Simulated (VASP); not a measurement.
Runs of VASP 6.6.1 on CoP. It takes space group Fm-3m (No. 225, cubic). Conventional cell: a = 4.622 Å, b = 4.622 Å, c = 4.622 Å, α = 90.00°, β = 90.00°, γ = 90.00°. Around Co (site symmetry m-3m) lie 6 P at 2.31 Å. P (site symmetry m-3m) has 6 Co at 2.31 Å as nearest neighbours. The cell was built by a generator and needn't be a form met in nature.

| share of exact exchange | gap on the mesh (eV) | pressure (GPa) | moment (μB) |
| --- | --- | --- | --- |
| 0.25 | none | -2.4 | 0.21 |
| 0.15 | none | -1.4 | 0.21 |
| 0.2 | none | (a) | 0.21 |
| 0.3 | none | -2.5 | 0.21 |

Alike in all rows: task single point; level PBE0(alpha); potentials or basis VASP PAW PBE potentials, release 64 (Co, P); spin collinear, ferromagnetic start; cell as given; k mesh 5 × 5 × 5; cutoff (eV) 520; smearing fermi-dirac 0.05 eV; the mesh is coarse, so values aren't converged.

Estimate the missing entries.

(a) -2.1.

Caveats: all runs use coarse meshes; the PAW data sets were made with another functional, which shifts forces and pressure a little.

A gap of «none» marks a metal or a gap under the smearing width.

Run times: 4 timed runs behind this (PBE0(alpha) single point; inputs of 2 atoms) took 5.6 to 8.9 min of wall time each, on one MPI rank of Intel Xeon 6975P-C (Granite Rapids). Launch command: `mpirun -np 1 vasp_std > vasp.out`. The hosts were shared, so the times are rough.
